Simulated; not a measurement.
B4Sb3P, ordered on the zincblende lattice (Amm2) with 8 atoms a cell was put through the program (plane waves). Cell and atoms come from a relaxation with r2SCAN.

The cell given to it:
```
CELL_PARAMETERS angstrom
3.59089 0.00000 0.00000
0.00000 3.58939 5.08491
0.00000 -3.58939 5.08491
ATOMIC_POSITIONS crystal
P 0.00000 0.00262 0.00262
Sb 0.50000 0.00229 0.49682
Sb 0.50000 0.49682 0.00229
Sb 0.00000 0.49967 0.49967
B 0.50000 0.89082 0.89082
B 0.00000 0.88573 0.34670
B 0.00000 0.34670 0.88573
B 0.50000 0.37535 0.37535
```

Main lines of the log:
```
scf.n_extra_bands = 6 over 31 filled bands (N_el = 62.0): the run solves 37 bands
Crystal: 8 atoms, lattice volume = 131.080 Å³
Basis set: ecut = 420 eV, 2527 PW (Γ)
Bands: 37, of which v1, the nominal top of the filled ones, is band 31 counted from 1 (30 counted from 0)
Symmetry: 4 space group operations
Space group: Amm2 (ITA 38)
k-points: 21 of 64 (time reversal used)
Exchange kernel: α = 0.2500, screened, ω = 0.2079 Å⁻¹, Wigner–Seitz truncation, v(0) = 1038.2089 eV·Å³, q-mesh 4×4×4
hybrid outer 1: dexx = +1.652e-2 eV, tail = 7.43e-5 eV
hybrid outer 2: dexx = +1.219e-6 eV, tail = 1.54e-8 eV, Δε = 1.20e-3 eV, ΔF = 2.08e-3 eV/Å
hybrid SCF converged: 2 outer / 12 inner (+5 warm-up)
Free energy (F): -20844.572365 eV
Fermi energy:    10.241121 eV
--- Per-component energies (eV) ---
  E_band       = -528.668131
  E_kinetic    = 882.334513
  E_local      = -5119.346442
  E_nonlocal   = 1171.043943
  E_hartree    = 2335.318226
  E_xc         = -487.894686
  E_vxc        = -405.004383
  E_exx        = -151.402080
  E_paw        = -14600.292689
  E_vpaw       = -1425.527549
  E_ewald      = -4874.283191
  E_core_change = -0.049947
--- Forces (eV/Å), atoms counted from 1 ---
  atom   1  P       0.00000      0.00000    -0.03645
  atom   2  Sb      0.00000      0.02210    -0.01558
  atom   3  Sb      0.00000    -0.02210    -0.01558
  atom   4  Sb      0.00000      0.00000    -0.01401
  atom   5  B       0.00000      0.00000    -0.00012
  atom   6  B       0.00000    -0.04358      0.03554
  atom   7  B       0.00000      0.04358      0.03554
  atom   8  B       0.00000      0.00000      0.01070
--- Stress (GPa, compression-positive) ---
       -0.865147       0.000000       0.000000
        0.000000      -1.636492       0.000000
        0.000000       0.000000      -1.716993
  P = ⅓ Tr σ = -1.4062 GPa (-14.062 kbar)
--- Band table (eV; the first three rows and the last of 21) ---
  k-point 0: bands = […, 7.8791, 8.2959, 8.7603, 10.1030, 10.1164, 10.2411, 11.3688, 11.8463, 12.5906, 13.0614, …]
  k-point 1: bands = […, 7.5212, 8.1837, 8.2758, 8.6777, 9.7682, 9.8362, 11.6673, 12.6638, 13.1251, 13.6701, …]
  k-point 2: bands = […, 6.1336, 7.1714, 8.3729, 8.8345, 9.3430, 9.3729, 11.9524, 12.9800, 13.1149, 13.8711, …]
  k-point 20: bands = […, 5.9125, 6.2593, 7.8181, 8.3011, 8.3360, 8.7781, 11.2734, 11.5226, 11.9094, 12.0878, …]
```

Levels at the listed points, from bands.tsv (eV from the Fermi energy, bands near the gap, counted from 0):
```tsv
# k_distance	band_26	band_27	band_28	band_29	band_30	band_31	band_32	band_33	band_34
# fermi_ev = 10.241121
# [0, 0, 0] at k_distance = 0.000000
# [0, 0.5, 0.5] at k_distance = 0.617827
# [0, 0.6254291943, 0.3745708057] at k_distance = 0.837389
# [0, 0.3745708057, -0.3745708057] at k_distance = 1.593637
# [0.5, 0, 0] at k_distance = 2.686948
# [0.5, 0.3745708057, -0.3745708057] at k_distance = 3.342629
# [0.5, 0.6254291943, 0.3745708057] at k_distance = 4.098877
# [0.5, 0.5, 0.5] at k_distance = 4.318439
# [0, 0.5, 0] at k_distance = 5.344281
# levels_relative_to = fermi_ev
0.000	-1.945	-1.481	-0.138	-0.125	0.000	1.128	1.605	2.349	2.820
0.618	-3.308	-2.481	-2.391	-2.124	-1.669	1.426	1.830	3.093	4.145
0.837	-2.984	-2.644	-2.588	-2.286	-1.093	1.864	2.584	3.068	4.310
1.594	-2.984	-2.644	-2.588	-2.286	-1.093	1.864	2.584	3.068	4.310
2.687	-5.287	-5.263	-5.065	-2.696	-1.657	2.972	4.104	4.795	4.976
3.343	-4.081	-3.326	-2.578	-2.254	-2.242	1.555	1.558	2.174	2.485
4.099	-4.081	-3.326	-2.578	-2.254	-2.242	1.555	1.558	2.174	2.485
4.318	-3.982	-2.423	-1.940	-1.905	-1.463	1.032	1.281	1.668	1.847
5.344	-3.070	-1.868	-1.407	-0.898	-0.868	1.711	2.739	2.874	3.630
```
In order the rows are Γ, Y, C₀, Σ₀, Z, A₀, E₀, T, S.

**Question.** Reconstruct the input.

**Answer.**
```yaml
crystal:
  # lattice and atoms as above
kpoints:
  mp_grid: { grid: [4, 4, 4] }
  band_path:
    path:
      - [0.0, 0.0, 0.0]
      - [0.0, 0.5, 0.5]
      - [0.0, 0.6254291943, 0.3745708057]
      - [0.0, 0.3745708057, -0.3745708057]
      - [0.5, 0.0, 0.0]
      - [0.5, 0.3745708057, -0.3745708057]
      - [0.5, 0.6254291943, 0.3745708057]
      - [0.5, 0.5, 0.5]
      - [0.0, 0.5, 0.0]
    npoints: 1
hamiltonian:
  xc: hse06
scf:
  occupations: { method: fixed }
  n_extra_bands: 6
output:
  forces: true
  stress: true
  eigenvalues: true
```
The exchange loop and the term E_exx show exact exchange. A single point prints forces and stress when the output block asks for them. Close relatives of this functional can't be ruled out from these lines alone. Keys that aren't typed take their defaults; thresholds and the kind of smearing can't be read off these lines.

Command: `dft run input.yaml --threads 4 --pin off --max-ram 6451MiB --backend cpu --events-out ev --progress --plain --runs-dir out`. Wall time 6.6 min on 4 threads of AMD EPYC (Zen 3), with other jobs on the host, load about 0.9 per core; peak host memory 2.7 GiB.

(Calculated; spin-unpolarised; the phase may be known or hypothetical.)

No spin-orbit coupling is included; it can move band edges with weight on the heavy atoms by tenths of an eV.

The stress of a hybrid is loosely converged in these runs.

The meshes of the hybrids are coarse, so their gaps aren't converged to the digits shown.
